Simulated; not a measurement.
In4Sb3As: balancing the decomposition

These are results of DFT PBE, scalar-relativistic, plane waves, PAW, not measurements. Settings: cutoff 420 eV, Γ-centred meshes spaced at most about 0.3 Å⁻¹, and about 0.25 Å⁻¹ or finer for metals (2π included), Gaussian smearing. No spin polarisation.

Formation energies are uncorrected and refer to the elements' standard structures at the same level.

Temperature and zero-point effects are left out. Spin–orbit coupling, which can matter for Sb, is left out. The reference form of As is held partly by dispersion forces, which this level lacks.

A trial structure of In4Sb3As (reached from: As/Sb ordered on a cell of InSb; relaxed: space group Cmm2 (No. 35), a = 6.049 Å, b = 12.297 Å, c = 6.228 Å) has a formation energy of 0.051 eV/atom. It holds Sb–Sb chains (shortest 2.87 Å). At its composition the lowest mixture among the elements and 9 reference phases computed alike (others may be missing) consists of these:

```
       phase  source  ΔE_f (eV/atom)
InAs (F-43m)     COD          -0.244
InSb (F-43m)     COD          -0.128
```

Q: Write the balanced decomposition and find its energy per atom, per formula unit and per mole of formula units.

A: Balancing In, Sb and As gives In4Sb3As → InAs + 3 InSb. The left side holds 8 atoms, and the products take 2/8 (InAs) and 6/8 (InSb) of them. The mixture therefore lies at 2/8 × (-0.244) + 6/8 × (-0.128) = -0.157 eV/atom. The reaction energy is -0.157 − (0.051) = -0.208 eV/atom. Times 8 atoms that is -1.664 eV per In4Sb3As, and times 96.485 it is -161 kJ per mole of In4Sb3As. Decomposition is downhill, so the trial structure is unstable against this mixture.
